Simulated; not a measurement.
# ZrSi (CrB type): does the structure stay when shaken

Aim: take relaxed ZrSi (CrB type), move all atoms at random, relax again without symmetry and see whether it returns.

Program: an electronic-structure code. Level of theory: DFT PBE, scalar-relativistic, plane waves, PAW. These are calculated values, not measurements.

1 further run of the same task is left out (set aside as unsound or not needed).

## Step 1: The structure to begin with

It takes space group Cmcm (No. 63, orthorhombic). The conventional cell has a = 3.777 Å, b = 9.961 Å, c = 3.766 Å, α = 90.00°, β = 90.00°, γ = 90.00°. Zr (site symmetry m2m) has 7 Si at 2.75 to 2.92 Å as nearest neighbours. Si (site symmetry m2m) has 2 Si at 2.45 Å and 7 Zr at 2.75 to 2.92 Å as nearest neighbours.

Structure file:

```cif
data_structure
_symmetry_space_group_name_H-M 'Cmcm'
_symmetry_Int_Tables_number 63
_cell_length_a 3.7768
_cell_length_b 9.9611
_cell_length_c 3.7660
_cell_angle_alpha 90.000
_cell_angle_beta 90.000
_cell_angle_gamma 90.000
_cell_volume 141.68
loop_
_atom_site_label
_atom_site_type_symbol
_atom_site_symmetry_multiplicity
_atom_site_Wyckoff_symbol
_atom_site_fract_x
_atom_site_fract_y
_atom_site_fract_z
_atom_site_occupancy
Zr1 Zr 4 c 0.00000 0.14515 0.25000 1
Si1 Si 4 c 0.00000 0.42108 0.25000 1
```

An earlier run at PBE left this cell at 17.710 Å³/atom and 0.00 GPa (10×10×10 mesh).

The test uses a supercell of 16 atoms, 4 times the cell that was relaxed. First comes a reference run, then each atom is moved at random (σ = 0.10 Å along each axis) and everything is relaxed.

## Step 2: The reference on the mesh of the test

input.yaml reads:

```yaml
crystal:
  lattice:
    - [3.7768476413, -9.9610774189, 0.0]
    - [3.7768476413, 9.9610774189, 0.0]
    - [0.0, 0.0, 3.7659891761]
  atoms:
    - { symbol: Zr, position: [0.4274273545, 0.0725726455, 0.25] }
    - { symbol: Zr, position: [0.0725726455, 0.4274273545, 0.75] }
    - { symbol: Si, position: [0.2894581818, 0.2105418182, 0.25] }
    - { symbol: Si, position: [0.2105418182, 0.2894581818, 0.75] }
    - { symbol: Zr, position: [0.4274273545, 0.5725726455, 0.25] }
    - { symbol: Zr, position: [0.0725726455, 0.9274273545, 0.75] }
    - { symbol: Si, position: [0.2894581818, 0.7105418182, 0.25] }
    - { symbol: Si, position: [0.2105418182, 0.7894581818, 0.75] }
    - { symbol: Zr, position: [0.9274273545, 0.0725726455, 0.25] }
    - { symbol: Zr, position: [0.5725726455, 0.4274273545, 0.75] }
    - { symbol: Si, position: [0.7894581818, 0.2105418182, 0.25] }
    - { symbol: Si, position: [0.7105418182, 0.2894581818, 0.75] }
    - { symbol: Zr, position: [0.9274273545, 0.5725726455, 0.25] }
    - { symbol: Zr, position: [0.5725726455, 0.9274273545, 0.75] }
    - { symbol: Si, position: [0.7894581818, 0.7105418182, 0.25] }
    - { symbol: Si, position: [0.7105418182, 0.7894581818, 0.75] }
basis:
  ecutwfc: 420
  ecutrho_ratio: 4
kpoints:
  mp_grid: { grid: [3, 3, 6] }
hamiltonian:
  xc: pbe
scf:
  occupations: { method: gaussian, width: 0.05 }
output:
  forces: true
  stress: true
  eigenvalues: true
```

Run with:

```sh
> dft run input.yaml --threads 2 --pin off --max-ram 2662MiB --backend cpu --events-out ev --progress --plain --runs-dir out
```

Log (excerpt; [...] marks lines left out):

```text
Warning: RAYON_NUM_THREADS=2 ignored (pool sized by the plan → 2); use --threads N
[...]
Pseudopotentials: kind: paw
Pseudopotential: Zr, paw, valence charge 12, recommended cutoff 420 eV (normal), Zr.paw
Pseudopotential: Si, paw, valence charge 4, recommended cutoff 420 eV (normal), Si.paw
Functional definition: PBE
[...]
Crystal: 16 atoms, lattice volume = 283.364 Å³
Basis set: ecut = 420 eV, 5537 PW (Γ), exchange–correlation on 144×144×54 points (8 copies of the dense FFT grid, shifted against one another)
Bands: 80, of which v1, the nominal top of the filled ones, is band 64 counted from 1 (63 counted from 0)
Symmetry: 32 space group operations
Space group: Cmcm (ITA 63), of the structure as read, at distance tolerance 6.6e-5 Å
k-points: 16 of 54
[...]
SCF iter   1: F=—  HF=-38572.299483 eV  |F-HF|=—  |Δ(HF+E_count)|=         —  Δρ=2.62e-3  dr2=4.50e-2  ethr=1.77e-3  ⟨swp⟩=5.9  Hψ=5388  notcnv=0  defer=9
[...]
SCF iter   6: F=-38572.288342 eV  HF=-38572.288342 eV  |F-HF|=2.44e-9  |Δ(HF+E_count)|=   5.06e-9  Δρ=2.01e-6  dr2=8.56e-9  ethr=7.81e-11  ⟨swp⟩=9.2  Hψ=4639  notcnv=0
[...]
SCF converged after 6 iterations
Free energy (F): -38572.288342 eV
[...]
E sigma→0 (E₀):  -38572.286078 eV
Entropy (-TS):   -0.004528 eV (-0.283 meV/atom)
Fermi energy:    13.613905 eV
[...]
--- Forces (eV/Å), atoms counted from 1 ---
  atom   1  Zr     0.00000000     0.00892439    -0.00000000
  atom   2  Zr    -0.00000000    -0.00892439     0.00000000
  atom   3  Si    -0.00000000     0.04648905    -0.00000000
  atom   4  Si     0.00000000    -0.04648905    -0.00000000
  atom   5  Zr     0.00000000     0.00892439     0.00000000
  atom   6  Zr     0.00000000    -0.00892439     0.00000000
  atom   7  Si    -0.00000000     0.04648905     0.00000000
  atom   8  Si    -0.00000000    -0.04648905     0.00000000
[...]
--- Stress (GPa, compression-positive) ---
        0.024895      -0.000000      -0.000000
        0.000000      -0.165904       0.000000
        0.000000       0.000000       0.124037
  P = ⅓ Tr σ = -0.0057 GPa (-0.057 kbar)
--- Band table (eV; the first three rows and the last of 16) ---
[...]
```

Run time: 25 s. Hardware: 2 threads of Arm Neoverse N1, shared host; peak memory 0.84 GiB.

Result: volume 17.710 Å³/atom, pressure -0.01 GPa, a metal on this mesh.

## Step 3: Atoms moved at random (σ = 0.10 Å), then relaxed

input.yaml reads:

```yaml
crystal:
  lattice:
    - [3.7768476413, -9.9610774189, 0.0]
    - [3.7768476413, 9.9610774189, 0.0]
    - [0.0, 0.0, 3.7659891761]
  atoms:
    - { symbol: Zr, position: [0.4090222483, 0.0594716064, 0.204373036] }
    - { symbol: Zr, position: [0.08257294, 0.4247183525, 0.7471350646] }
    - { symbol: Si, position: [0.2995709298, 0.2023911316, 0.2878141007] }
    - { symbol: Si, position: [0.2019034665, 0.2956695982, 0.7351785434] }
    - { symbol: Zr, position: [0.4255759335, 0.5652424436, 0.2399902353] }
    - { symbol: Zr, position: [0.0638881785, 0.9310509228, 0.7863006746] }
    - { symbol: Si, position: [0.2856650144, 0.7052625319, 0.2259329917] }
    - { symbol: Si, position: [0.2066476419, 0.7758410329, 0.7010925287] }
    - { symbol: Zr, position: [0.9145501741, 0.0753081411, 0.2718828485] }
    - { symbol: Zr, position: [0.595762225, 0.4434825161, 0.7245049555] }
    - { symbol: Si, position: [0.807555148, 0.2036594691, 0.2615083753] }
    - { symbol: Si, position: [0.7056289524, 0.2899306599, 0.7364956155] }
    - { symbol: Zr, position: [0.9200771262, 0.5557349751, 0.2540584496] }
    - { symbol: Zr, position: [0.5862939547, 0.9324577666, 0.7365053258] }
    - { symbol: Si, position: [0.7981534214, 0.7243444635, 0.2674450579] }
    - { symbol: Si, position: [0.7169414516, 0.8161770102, 0.790606126] }
basis:
  ecutwfc: 420
  ecutrho_ratio: 4
kpoints:
  mp_grid: { grid: [3, 3, 6] }
hamiltonian:
  xc: pbe
scf:
  occupations: { method: gaussian, width: 0.05 }
output:
  forces: true
  stress: true
  eigenvalues: true
relax:
  f_tol: 0.02
  max_steps: 80
  cell: { stress_tol: 0.2 }
```

Run with:

```sh
> dft run input.yaml --threads 2 --pin off --max-ram 2662MiB --backend cpu --events-out ev --progress --plain --runs-dir out
```

Log:

```text
Warning: RAYON_NUM_THREADS=2 ignored (pool sized by the plan → 2); use --threads N
Engine: dft, aarch64-unknown-linux-gnu
[... 4 set-up lines as earlier in the session ...]
  parameter kappa = 0.804
  parameter beta = 0.06672455060314922
  exchange = pbe_x(kappa = kappa, mu = beta*pi^2/3)
  correlation = pbe_c(beta = beta)
Crystal: 16 atoms, lattice volume = 283.364 Å³
Basis set: ecut = 420 eV, 5537 PW (Γ), exchange–correlation on 144×144×54 points (8 copies of the dense FFT grid, shifted against one another)
Bands: 80, of which v1, the nominal top of the filled ones, is band 64 counted from 1 (63 counted from 0)
Symmetry: 1 space group operations
Space group: P1 (ITA 1), of the structure as read, at distance tolerance 6.6e-5 Å
k-points: 28 of 54 (time reversal used)
Non-local potential: Zr, projectors of the file, l = 0: 3, l = 1: 2, l = 2: 2, l = 3: 2
Non-local potential: Si, projectors of the file, l = 0: 2, l = 1: 2, l = 2: 2
PAW form: soft (Blöchl's): semilocal exchange-correlation on the pseudo side does not see the compensation charge
PAW one-centre angular grid: Zr, 590 points (default); XC on 64 Gauss nodes
PAW one-centre angular grid: Si, 110 points (default); XC on 64 Gauss nodes
Initial density: superposition of atomic densities (neutral atoms: chi_scale 0, normalization atom), corrected by the library's trained network
Initial wavefunctions: pseudopotential atomic-orbital guess
Functional: x = pbe(κ = 0.804, μ = 0.2195149727645171), c = pbe(β = 0.06672455060314922)
SCF iter   1: F=—  HF=-38569.387227 eV  |F-HF|=—  |Δ(HF+E_count)|=         —  Δρ=3.23e-3  dr2=7.93e-2  ethr=1.77e-3  ⟨swp⟩=5.9  Hψ=9475  notcnv=0  defer=14
preconditioner: auto → Kerker (q_TF=auto, 2.390 Å⁻¹)  [metal: Δε(μ)=0.013 eV  Ē_g=5.669 eV  σ=0.050 eV  W_gap=0.15  n_scr=62 (ndim 8)  ℏωp=17.6 eV  f_vac=0.000  D(μ)=6.61/eV (n_scr^D=38)]
SCF iter   2: F=—  HF=-38569.376130 eV  |F-HF|=—  |Δ(HF+E_count)|=   1.11e-2  Δρ=1.77e-3  dr2=2.18e-2  ethr=6.20e-5  ⟨swp⟩=1.2  Hψ=2585  notcnv=0  defer=57
SCF iter   3: F=—  HF=-38569.372432 eV  |F-HF|=—  |Δ(HF+E_count)|=   3.70e-3  Δρ=3.92e-4  dr2=1.02e-3  ethr=1.70e-5  ⟨swp⟩=2.0  Hψ=2826  notcnv=0  defer=57
SCF iter   4: F=—  HF=-38569.372230 eV  |F-HF|=—  |Δ(HF+E_count)|=   2.02e-4  Δρ=1.06e-4  dr2=6.49e-5  ethr=7.98e-7  ⟨swp⟩=2.0  Hψ=3459  notcnv=0  defer=57
SCF iter   5: F=—  HF=-38569.372596 eV  |F-HF|=—  |Δ(HF+E_count)|=   3.66e-4  Δρ=3.29e-5  dr2=4.14e-6  ethr=5.07e-8  ⟨swp⟩=2.0  Hψ=3489  notcnv=0  defer=57
SCF iter   6: F=—  HF=-38569.372595 eV  |F-HF|=—  |Δ(HF+E_count)|=   4.06e-7  Δρ=7.77e-6  dr2=3.20e-7  ethr=3.24e-9  ⟨swp⟩=2.2  Hψ=2816  notcnv=0  defer=57
SCF iter   7: F=-38569.372595 eV  HF=-38569.372595 eV  |F-HF|=2.40e-8  |Δ(HF+E_count)|=   3.03e-8  Δρ=2.09e-6  dr2=3.10e-8  ethr=7.81e-11  ⟨swp⟩=10.7  Hψ=9258  notcnv=0
SCF 1 converged in 7 iterations: F = -38569.372595 eV  dr2 = 3.10e-8
relax step   1: F+E_penalty+E_count = -38569.37259537 eV  Δ(F+E_penalty+E_count) = +0.000e0 eV  max|allowed force component| = 4.458e0 eV/Å  Δτ_max = 0.0000 Å  P = +4.399 GPa  Ω = 283.364 Å³  (7 SCF iters, dr2 threshold 1.00e-7 eV, accepted)
[... 15 lines left out ...]
relax step   2: F+E_penalty+E_count = -38571.96522995 eV  Δ(F+E_penalty+E_count) = -2.593e0 eV  max|allowed force component| = 1.280e0 eV/Å  Δτ_max = 0.1947 Å  P = -0.072 GPa  Ω = 284.823 Å³  energy of the carried Pulay correction = -2.507e-4 eV  (8 SCF iters, dr2 threshold 1.60e-6 eV, accepted)
[... 10 lines left out ...]
relax step   3: F+E_penalty+E_count = -38572.28712837 eV  Δ(F+E_penalty+E_count) = -3.219e-1 eV  max|allowed force component| = 7.629e-2 eV/Å  Δτ_max = 0.1409 Å  P = +0.049 GPa  Ω = 283.188 Å³  energy of the carried Pulay correction = +3.036e-5 eV  (6 SCF iters, dr2 threshold 1.60e-6 eV, accepted)
[... 10 lines left out ...]
relax step   4: F+E_penalty+E_count = -38572.28419840 eV  Δ(F+E_penalty+E_count) = +2.930e-3 eV  max|allowed force component| = 3.298e-2 eV/Å  Δτ_max = 0.0092 Å  P = -0.015 GPa  Ω = 283.410 Å³  energy of the carried Pulay correction = -7.900e-6 eV  (6 SCF iters, dr2 threshold 3.64e-7 eV, rejected (line search))
[... 10 lines left out ...]
relax step   5: F+E_penalty+E_count = -38572.28932886 eV  Δ(F+E_penalty+E_count) = -2.200e-3 eV  max|allowed force component| = 1.875e-3 eV/Å  Δτ_max = 0.0071 Å  P = +0.001 GPa  Ω = 283.317 Å³  energy of the carried Pulay correction = +8.064e-6 eV  (6 SCF iters, accepted)
[... 16 lines left out ...]
relax step   6: F+E_penalty+E_count = -38572.28932376 eV  Δ(F+E_penalty+E_count) = +5.102e-6 eV  max|allowed force component| = 1.877e-3 eV/Å  Δτ_max = 0.0000 Å  P = +0.001 GPa  Ω = 283.317 Å³  stress off target by 2.16e-2 GPa  SCF on the basis re-selected at this cell (its energy is not comparable with the rows above)  (7 SCF iters)
basis re-selected at this cell: Δ(F+E_penalty+E_count) = +5.102e-6 eV, ΔP = -0.000 GPa vs the last step (what re-selecting the basis moved, of the pressure what is left beyond the Pulay correction that the steps carried, after the strain that the cell walked since its last selection, with what the two solves' SCF thresholds leave and, on support functions, any second-order correction that the steps lacked; it is no measure of the basis error at this ecutwfc). This SCF's stress stands 2.16e-2 GPa from its target on what of the cell is left free (relax.cell.stress_tol is 2.00e-1 GPa) and its largest allowed force component is 1.88e-3 eV/Å (relax.f_tol is 2.00e-2 eV/Å): within both
SCF converged after 7 iterations
Free energy (F): -38572.289324 eV
Harris-Foulkes:  -38572.289324 eV  (|F-HF|=0.00e0)
Internal energy: -38572.284807 eV  (E = F + TS)
E sigma→0 (E₀):  -38572.287066 eV
Entropy (-TS):   -0.004516 eV (-0.282 meV/atom)
Fermi energy:    13.620636 eV
--- Per-component energies (eV) ---
  E_band       = -593.575121
  E_kinetic    = 3011.116155
  E_local      = -5371.870584  (includes V_loc(G=0)·N_el)
  E_nonlocal   = 841.380704
  E_hartree    = 1755.770206
  E_xc         = -1751.318469
  E_vxc        = -1923.982180  (∫ρ·V_xc dr)
  E_paw        = -27733.921871  (= ΣΔE_a)
  E_vpaw       = -661.759876  (= ΣTr[D̂ρ^β])
  E_aug_tail   = 0.000250  (compensation charges beyond the density's cutoff)
  E_ewald      = -9323.441199
  E_smearing   = -0.004516  (= −TS)
  E_closure    = 0.000000  (closes the sum)
  Σ components = -38572.289324   (vs F -38572.289324, Δ=0.00e0)
--- Forces (eV/Å), atoms counted from 1 ---
  atom   1  Zr    -0.00004258    -0.00139006     0.00002127
  atom   2  Zr     0.00016192     0.00168838     0.00007068
  atom   3  Si    -0.00035115    -0.00063144     0.00016325
  atom   4  Si     0.00035714     0.00122869    -0.00014572
  atom   5  Zr     0.00007657    -0.00136040     0.00006975
  atom   6  Zr     0.00007812     0.00097715     0.00032015
  atom   7  Si    -0.00003851    -0.00086307    -0.00014130
  atom   8  Si     0.00002484     0.00058758     0.00006982
  atom   9  Zr    -0.00011679    -0.00169207    -0.00011761
  atom  10  Zr    -0.00009743     0.00182388     0.00060596
  atom  11  Si    -0.00010313    -0.00049241    -0.00048675
  atom  12  Si    -0.00026842     0.00087667    -0.00003739
  atom  13  Zr    -0.00049910    -0.00187658     0.00017178
  atom  14  Zr     0.00039078     0.00156220    -0.00030698
  atom  15  Si     0.00020705    -0.00124189     0.00014409
  atom  16  Si     0.00022068     0.00080344    -0.00040107
  max |Σ_I F_I| component: 7.26e-8 eV/Å
--- Stress (GPa, compression-positive) ---
        0.001325      -0.000826       0.000337
       -0.000826       0.021451       0.002074
        0.000337       0.002074      -0.020817
  P = ⅓ Tr σ = 0.0007 GPa (0.007 kbar)
--- Band table (eV; the first three rows and the last of 28) ---
  k-point 0: bands = ["-35.2043", "-35.1837", "-35.1726", "-35.1725", "-35.1548", "-35.1524", "-35.1524", "-35.1342", "-13.4700", "-13.4700", "-13.4571", "-13.4551", "-13.4551", "-13.3239", "-13.3096", "-13.2879", "-13.2822", "-13.2665", "-13.2453", "-13.2201", "-13.2201", "-13.2183", "-13.2183", "-13.1739", "-13.1600", "-13.1571", "-13.1571", "-13.1374", "-13.0997", "-13.0996", "-13.0940", "-13.0707", "2.1675", "2.7426", "3.3977", "3.3978", "5.9209", "6.6444", "7.4904", "7.4905", "8.8175", "8.8176", "9.7246", "9.7246", "10.0472", "10.0473", "10.1603", "10.3912", "10.6796", "10.9908", "10.9938", "10.9939", "10.9943", "11.0989", "11.2895", "11.4184", "11.7720", "12.2408", "12.2408", "12.7900", "13.0954", "13.0954", "13.9800", "13.9976", "14.0294", "14.0599", "14.0600", "14.5195", "14.5196", "14.6311", "14.6592", "14.7069", "14.9679", "15.0129", "15.5504", "15.5823", "15.7585", "15.7586", "15.8176", "15.8945"]
[... 3 lines left out ...]
--- Relaxed structure (5 steps of the walk, 4 accepted, 1 SCFs on fresh bases) ---
  F+E_penalty+E_count = -38572.28932376 eV   max|allowed force component| = 1.877e-3 eV/Å   (the final SCF, on the basis selected at the relaxed cell)
  cell:  # Å, volume = 283.3173 Å³
    - [3.7745758967390075, -9.955092954728926, 0.00014349113618080127]
    - [3.7746433218678077, 9.955118519678173, -0.0001520579821209316]
    - [-4.271108097008407e-6, -5.5869196359139265e-5, 3.7698597799959903]
  atoms:
    - { symbol: Zr, position: [0.4285824492765246, 0.07271231280091771, 0.24818004723752535] }
    - { symbol: Zr, position: [0.07390334883827246, 0.4273828913698897, 0.7481853073903657] }
    - { symbol: Si, position: [0.29049519411256014, 0.2108020956569262, 0.24815398602639285] }
    - { symbol: Si, position: [0.21198651705557928, 0.28928157579102687, 0.7481765093711567] }
    - { symbol: Zr, position: [0.42856730400923687, 0.5727000918177384, 0.24818019549982667] }
    - { symbol: Zr, position: [0.07389484929480784, 0.9273849769797458, 0.7481508168886477] }
    - { symbol: Si, position: [0.29048192364378994, 0.7107981458312472, 0.2481897056373101] }
    - { symbol: Si, position: [0.21199096446056973, 0.7892997138532477, 0.7481808548425716] }
    - { symbol: Zr, position: [0.9285735607617043, 0.07270737943153734, 0.24818580361195303] }
    - { symbol: Zr, position: [0.573906688009129, 0.427385317449101, 0.7481433174929575] }
    - { symbol: Si, position: [0.7904901210433621, 0.21079886036376125, 0.24819978775395538] }
    - { symbol: Si, position: [0.712003476501703, 0.28930266263395893, 0.7481863270985827] }
    - { symbol: Zr, position: [0.9285807897620398, 0.5727200628177161, 0.24817559472556286] }
    - { symbol: Zr, position: [0.5738947893844827, 0.9273795849246066, 0.7481954552592912] }
    - { symbol: Si, position: [0.790477080214132, 0.7107992204042884, 0.2481565305634608] }
    - { symbol: Si, position: [0.7119797499321066, 0.789287729374292, 0.7481836897004397] }
```

It took 9.1 min on 2 threads of Arm Neoverse N1, shared host; peak memory 0.93 GiB.

The steps of the relaxation:

| step | energy from step 1 (meV/atom) | largest force component (eV/Å) | pressure (GPa) | volume (Å³/atom) |
| --- | --- | --- | --- | --- |
| 1 | 0.0 | 4.458 | 4.40 | 17.710 |
| 2 | -162.0 | 1.280 | -0.07 | 17.801 |
| 3 | -182.2 | 0.076 | 0.05 | 17.699 |
| 4 | -182.0 | 0.033 | -0.02 | 17.713 |
| 5 | -182.3 | 0.002 | 0.00 | 17.707 |
| 6 | -182.3 | 0.002 | 0.00 | 17.707 |

Step 1 is the start. Step 4 was tried and not accepted. Step 6 repeats the geometry before it on a plane-wave basis chosen anew for the final cell, which leaves the energy as it was.

Read off: volume 17.707 Å³/atom, pressure 0.00 GPa, a metal on this mesh.

How the cell compares, shaken and relaxed:

| cell as typed | shaken | relaxed | change |
| --- | --- | --- | --- |
| a (Å) | 10.653 | 10.647 | -0.1 % |
| b (Å) | 10.653 | 10.647 | -0.1 % |
| c (Å) | 3.766 | 3.770 | +0.1 % |
| volume (Å³/atom) | 17.710 | 17.707 | 0 % |
| shortest distance (Å) | 2.329 | 2.448 | +5.1 % |
| space group | P1 | Cmcm | changed |

## Step 4: Results

| quantity | value |
| --- | --- |
| energy against the reference | -0.1 meV/atom |
| volume change | -0.02 % |
| space group of the reference (0.05 Å) | Cmcm |
| space group at the end (0.05 Å) | Cmcm |
| gap on the mesh, before and after | none (metal), none (metal) |

In words: The atoms return: the energy ends within 0.1 meV/atom of the reference and the space group Cmcm comes back. The structure is a local minimum for moves that fit this cell. The mesh of the test is coarse for a metal, so differences of a few meV/atom are not settled.
